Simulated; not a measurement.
Level of theory: DFT PBE, scalar-relativistic, plane waves, PAW. Cutoff 420 eV, Γ-centred meshes of about 0.25 Å⁻¹ or finer for metals and 0.3 Å⁻¹ for insulators (2π included), Gaussian smearing. No spin polarisation.

These are static total energies at zero pressure.

Compare these two cells of Te2As, each relaxed at this level.

A.

```yaml
crystal:
  lattice:
    - [1.98057, 1.14348, 6.28311]
    - [-1.98057, 1.14348, 6.28311]
    - [0.00000, -2.28697, 6.28311]
  atoms:
    - { symbol: Te, position: [0.23927, 0.23927, 0.23927] }
    - { symbol: Te, position: [0.76073, 0.76073, 0.76073] }
    - { symbol: As, position: [0.00000, 0.00000, 0.00000] }
```

B.

```yaml
crystal:
  lattice:
    - [4.24396, 0.00000, 0.00000]
    - [-2.12198, 3.67538, 0.00000]
    - [0.00000, 0.00000, 10.85935]
  atoms:
    - { symbol: Te, position: [0.33333, 0.66667, 0.69056] }
    - { symbol: Te, position: [0.66667, 0.33333, 0.30944] }
    - { symbol: Te, position: [0.00000, 0.00000, 0.00000] }
    - { symbol: Te, position: [0.00000, 0.00000, 0.50000] }
    - { symbol: As, position: [0.66667, 0.33333, 0.84098] }
    - { symbol: As, position: [0.33333, 0.66667, 0.15901] }
```

Problem. Which form is favoured at zero pressure, and by what margin per atom?

Solution. They are level within the accuracy (3 meV/atom apart, with B the lower in these runs). A has the anti-cadmium chloride type, space group R-3m (No. 166), 28.5 Å³/atom and no gap on its mesh; B has space group P-3m1 (No. 164), 28.2 Å³/atom and no gap. Counting all near atoms (for each partner element, those within 1.25 times its shortest distance or 1.15 times the sum of covalent radii, where it is the nearest in units of that sum or under 1.3; a plus sign parts groups by distance over the sum of covalent radii), A has Te 3+12, As 6 and B has Te 6, As 6. Even the lower one lies +0.08 eV/atom against the reference forms of the elements (uncorrected), so neither is stable at this level. In A, Te is surrounded by 3 As at 2.89 Å; around As lie 6 Te at 2.89 Å. In B, Te on a site of symmetry 3m has 3 As at 2.94 Å and 3 Te at 3.21 Å; Te on a site of symmetry -3m has 6 As at 3.00 Å; As has 6 Te at 2.94–3.00 Å; 1 more site not described. Both come from trial cells of a structure search, whose lowest cell (C2/m, 30.4 Å³/atom) lies 32 meV/atom below the lower of the two.

The k mesh leaves some 4 meV/atom of noise in the energy of each metallic cell. Weakly bound directions are ill-defined at this level, which has no dispersion term (R-3m), and this can change margins and order among such cells. These runs have no spin–orbit coupling, which can matter for Te. In R-3m an odd number of electrons in the primitive cell allows no gap without spin; a larger cell or a magnetic state could open one. Cells relaxed within their symmetry can be saddle points. Some structure types and database cells were kept out of the candidates from the start, so a known form may be missing.

Time and hardware: 3 of the runs behind this (PBE cell relaxation; inputs of 3 to 6 atoms) took 2.3 to 5.5 min of wall time each, on one thread of Intel Xeon at 2.7 GHz. Launch command: `dft run input.yaml --threads 1 --pin off --max-ram 2560MiB --backend cpu --events-out ev --progress --plain --runs-dir out`. The hosts were shared, so the times are rough. The program was a development build.
